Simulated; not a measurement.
input.yaml

```yaml
crystal:
  lattice:
    - [2.5170771292, 0.0, 0.0]
    - [0.0, 2.5170771292, 0.0]
    - [0.0, 0.0, 2.5170771292]
  atoms:
    - { symbol: Os, position: [0.0, 0.0, 0.0] }
hamiltonian:
  xc: lda
  pseudopotentials:
    kind: paw_fr
    paw:
      Os: "pseudopotentials/Os.paw"
basis:
  ecutwfc: 420
  fft_grid_basis: typed
kpoints:
  mp_grid: { grid: [12, 12, 12], shift: [0, 0, 0] }
magnetization:
  noncollinear: true
  spin_orbit: true
scf:
  occupations: { method: fermi_dirac, width: 0.1 }
output:
  write_density: true
  write_potential: true
  elf: true
  volumetric_format: npy
```

Output

```
Warning: the record states the generating functional pbe (its physics header spells it `PBE`), which answers neither for hamiltonian.xc's functional nor for the lda family's — results may be inconsistent (PPs are generated against a specific XC)
Engine: dft, x86_64-unknown-linux-gnu
Pseudopotentials: kind: paw_fr
Pseudopotential: Os, paw_fr, valence charge 16, recommended cutoff 420 eV (normal) 
Functional definition: SPW92
  exchange = slater_x
  correlation = pw_c
non-collinear run that drives no moment, with spin-orbit: no starting moment large enough to seed its density (crystal.atoms[].spin), no starting occupations that ask for one, no magnetisation constraint and no magnetic field, so the semilocal B_xc is pinned to zero
Crystal: 1 atoms, lattice volume = 15.947 Å³
Basis set: ecut = 420 eV, 305 PW (Γ)
Bands: 24, of which v1, the nominal top of the filled ones, is band 16 counted from 1 (15 counted from 0)
Symmetry: 48 space group operations + 48 with time reversal
Magnetic group: BNS 221.93 (UNI 1595), of the structure as read, at distance tolerance 2.5e-5 Å
k-points: 84 of 1728
Projection manifold: j_resolved (fully-relativistic pseudo-atomic orbitals)
Non-local potential: Os, projectors of the file, l = 0: 3, l = 1: 4, l = 2: 4, l = 3: 2
PAW form: soft (Blöchl's): semilocal exchange-correlation on the pseudo side does not see the compensation charge
PAW frozen core: Os, regenerated for the run's functional, and the local potential with it (the file was generated under x = pbe(κ = 0.804, μ = 0.2195149727645171), c = pbe(β = 0.06672455060314922))
PAW one-centre angular grid: Os, 590 points (default); XC on 64 Gauss nodes
Initial density: superposition of atomic densities (chi_scale 0.1, normalization cell)
Initial wavefunctions: pseudopotential atomic-orbital guess
Functional: x = slater, c = lda
SCF iter   1: F=—  HF=-11145.107061 eV  |F-HF|=—  |Δ(HF+E_count)|=         —  Δρ=3.60e-2  dr2=1.24e-1  dr2_m=0.00e0 (ungated)  ethr=3.10e-3  |M|=0.00e0 ∫|m|=0.00e0 μB  |m|>n=0.0e0 m-floor=0.0e0 τ_xc=0.0e0  β_m=0.30  ⟨swp⟩=6.3  Hψ=4940  notcnv=0  defer=14
SCF iter   2: F=—  HF=-11145.085575 eV  |F-HF|=—  |Δ(HF+E_count)|=   2.15e-2  Δρ=2.59e-2  dr2=6.01e-2  dr2_m=0.00e0 (ungated)  ethr=7.73e-4  |M|=0.00e0 ∫|m|=0.00e0 μB  |m|>n=0.0e0 m-floor=0.0e0 τ_xc=0.0e0  β_m=0.65  ⟨swp⟩=1.1  Hψ=1349  notcnv=0  defer=28
SCF iter   3: F=—  HF=-11145.070339 eV  |F-HF|=—  |Δ(HF+E_count)|=   1.52e-2  Δρ=1.98e-3  dr2=3.01e-4  dr2_m=0.00e0 (ungated)  ethr=3.75e-4  |M|=0.00e0 ∫|m|=0.00e0 μB  |m|>n=0.0e0 m-floor=0.0e0 τ_xc=0.0e0  β_m=0.69  ⟨swp⟩=2.1  Hψ=1547  notcnv=0  defer=28
SCF iter   4: F=—  HF=-11145.070370 eV  |F-HF|=—  |Δ(HF+E_count)|=   3.11e-5  Δρ=2.88e-4  dr2=2.93e-6  dr2_m=0.00e0 (ungated)  ethr=1.88e-6  |M|=0.00e0 ∫|m|=0.00e0 μB  |m|>n=0.0e0 m-floor=0.0e0 τ_xc=0.0e0  β_m=0.80  ⟨swp⟩=2.4  Hψ=1525  notcnv=0  defer=28
SCF iter   5: F=—  HF=-11145.070371 eV  |F-HF|=—  |Δ(HF+E_count)|=   7.93e-7  Δρ=1.25e-5  dr2=1.51e-8  dr2_m=0.00e0 (ungated)  ethr=6.25e-10  |M|=0.00e0 ∫|m|=0.00e0 μB  |m|>n=0.0e0 m-floor=0.0e0 τ_xc=0.0e0  β_m=0.79  ⟨swp⟩=6.1  Hψ=3889  notcnv=0
SCF iter   6: F=-11145.070371 eV  HF=-11145.070371 eV  |F-HF|=3.64e-12  |Δ(HF+E_count)|=  3.60e-10  Δρ=1.86e-6  dr2=1.18e-10  dr2_m=0.00e0 (ungated)  ethr=9.47e-11  |M|=0.00e0 ∫|m|=0.00e0 μB  |m|>n=0.0e0 m-floor=0.0e0 τ_xc=0.0e0  ⟨swp⟩=1.0  Hψ=2885  notcnv=0
SCF 1 converged in 6 iterations: F = -11145.070371 eV  dr2 = 1.18e-10
SCF converged after 6 iterations
Magnetization: |M| = 0.0000 μB,  M = (+0.0000, +0.0000, +0.0000) μB
Absolute magnetization: 0.0000 μB (∫|m|)
  site 0: m = (+0.0000, +0.0000, +0.0000) μB, |m| = 0.0000 μB  (R = 1.04 Å)
Free energy (F): -11145.070371 eV
Harris-Foulkes:  -11145.070371 eV  (|F-HF|=3.64e-12)
Internal energy: -11145.029411 eV  (E = F + TS)
E sigma→0 (E₀):  -11145.049891 eV
Entropy (-TS):   -0.040960 eV (-40.960 meV/atom)
Fermi energy:    22.031167 eV
--- Per-component energies (eV) ---
  E_band       = -128.958718
  E_kinetic    = 563.652496
  E_local      = -995.530742  (includes V_loc(G=0)·N_el)
  E_nonlocal   = -1.861986
  E_hartree    = 400.467577
  E_xc         = -264.452963
  E_vxc        = -283.194504  (∫ρ·V_xc dr)
  E_paw        = -8770.036390  (= ΣΔE_a)
  E_vpaw       = -212.959258  (= ΣTr[D̂ρ^β])
  E_aug_tail   = -0.000061  (compensation charges beyond the density's cutoff)
  E_ewald      = -2077.639140
  E_core_change = 0.371798  (= ΣΔE_core)
  E_smearing   = -0.040960  (= −TS)
  E_closure    = 0.000000  (closes the sum)
  Σ components = -11145.070371   (vs F -11145.070371, Δ=0.00e0)
--- Band table (eV; the first three rows and the last of 84) ---
  k-point 0: bands = ["-64.2477", "-64.2477", "-32.3710", "-32.3710", "-19.8286", "-19.8286", "-19.8286", "-19.8286", "12.1781", "12.1781", "15.6496", "15.6496", "15.6496", "15.6496", "24.2086", "24.2086", "24.2086", "24.2086", "25.0890", "25.0890", "36.0718", "36.0718", "37.9507", "37.9507"]
  k-point 1: bands = ["-64.2419", "-64.2419", "-32.3844", "-32.3844", "-19.8940", "-19.8940", "-19.8202", "-19.8202", "12.4132", "12.4132", "15.7034", "15.7034", "15.8981", "15.8981", "23.8912", "23.8912", "24.0888", "24.0888", "24.9065", "24.9065", "35.6950", "35.6950", "37.5578", "37.5578"]
  k-point 2: bands = ["-64.2261", "-64.2261", "-32.4215", "-32.4215", "-20.0678", "-20.0678", "-19.7969", "-19.7969", "13.0299", "13.0299", "15.8535", "15.8535", "16.6533", "16.6533", "23.1184", "23.1184", "23.5270", "23.5270", "24.7361", "24.7361", "33.7773", "33.7773", "38.4197", "38.4197"]
  k-point 83: bands = ["-63.9933", "-63.9933", "-32.9097", "-32.9097", "-20.8801", "-20.8801", "-20.8801", "-20.8801", "16.2296", "16.2296", "16.2296", "16.2296", "16.7043", "16.7043", "27.3326", "27.3326", "27.3326", "27.3326", "30.0878", "30.0878", "30.8242", "30.8242", "34.7336", "34.7336"]
```

Time and hardware: the run behind this needed 2.7 s (wall time) on 2 threads of Intel Xeon Platinum 8488C (Sapphire Rapids). The host was shared, so the time is rough. The program was a development build.
